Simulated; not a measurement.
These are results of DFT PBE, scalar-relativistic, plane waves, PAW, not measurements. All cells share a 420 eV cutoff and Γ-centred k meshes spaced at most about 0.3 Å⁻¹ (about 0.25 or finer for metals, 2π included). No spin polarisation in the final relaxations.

Temperature and zero-point effects are left out. All come from trial cells, and lower structures may exist.

Question: Order these relaxed structures of ZrC4 by energy, lowest first, with the energy over the lowest of them.
1. Space group P4/mmm (No. 123), tetragonal, a = 4.984 Å, c = 3.072 Å. Around Zr lie 8 C at 2.42 Å and 2 Zr at 3.07 Å; C has 1 C at 1.25 Å and 2 Zr at 2.42 Å.
2. Space group Immm (No. 71), orthorhombic, a = 4.360 Å, b = 5.017 Å, c = 5.813 Å. Around Zr lie 4 C at 2.35 Å and 8 C at 2.71 Å; around C lie 1 C at 1.27 Å, 1 Zr at 2.35 Å, 2 C at 2.51 Å and 2 Zr at 2.71 Å.

Answer: 1 (0 meV/atom), 2 (45 meV/atom). Forms: 1 P4/mmm; 2 Immm. Counting C atoms around Zr (those within 1.25 times the shortest such distance or 1.15 times the sum of covalent radii, 1.27 where that leaves under three; a plus sign parts nearer from farther groups): cell 1 has Zr 8; cell 2 has Zr 4+8. Cell 1 and cell 2 both hold C–C pairs. Even the lowest lies +1.02 eV/atom against the elements.

Cells relaxed within their symmetry can be saddle points. Some structure types and database cells were kept out of the candidates from the start, so a known form may be missing.

Run times: of two of the runs behind this (PBE cell relaxation; inputs of 5 to 10 atoms), the shorter took 1.7 min of wall time and the longer 2.6 min, on one thread of Arm Neoverse V2. Launch command: `dft run input.yaml --threads 1 --pin off --max-ram 2560MiB --backend cpu --events-out ev --progress --plain --runs-dir out`. The hosts were shared, and the program was a development build.
